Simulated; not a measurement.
All numbers below come from DFT PBE, scalar-relativistic, plane waves, PAW. Cutoff 420 eV, Γ-centred meshes of about 0.25 Å⁻¹ or finer for metals and 0.3 Å⁻¹ for insulators (2π included), Gaussian smearing. Collinear spin where magnetic atoms keep a moment.

This relaxed CrB3P4 cell comes from a structure search over trial cells. It has ferromagnetic moments up to 2.1 μB.

Space group P-43m (No. 215). a = 4.771 Å, b = 4.771 Å, c = 4.771 Å, α = 90.00°, β = 90.00°, γ = 90.00°
```csv
atom,site,symmetry,x,y,z
Cr,1a,-43m,0.0000,0.0000,0.0000
B,3c,-42.m,0.0000,0.5000,0.5000
P,4e,.3m,0.2675,0.7325,0.7325
```

Question: Is it a true minimum?

Answer: As far as tested, yes. The phonons on a 2×2×2 q mesh of the computed 8-atom cell show no imaginary mode. (Phonon run: 6×6×6 k mesh, Gaussian smearing of 0.10 eV.) The optical modes at Γ run from 148 to 656 cm⁻¹. Around Cr lie 4 P at 2.21 Å; B has 4 P at 2.02 Å; P is surrounded by 3 B at 2.02 Å and 1 Cr at 2.21 Å.

Another magnetic order may lie lower. Phonons of metals hang on the k mesh and the smearing.

Wall time of the runs, where recorded: PBE cell relaxation (8 atoms), 33 s on one thread; PBE phonon run, 4.2 min on 3 threads. They ran on Intel Xeon Platinum 8488C (Sapphire Rapids). This isn't a like-for-like benchmark. The hosts were shared with other jobs. The program was a development build.
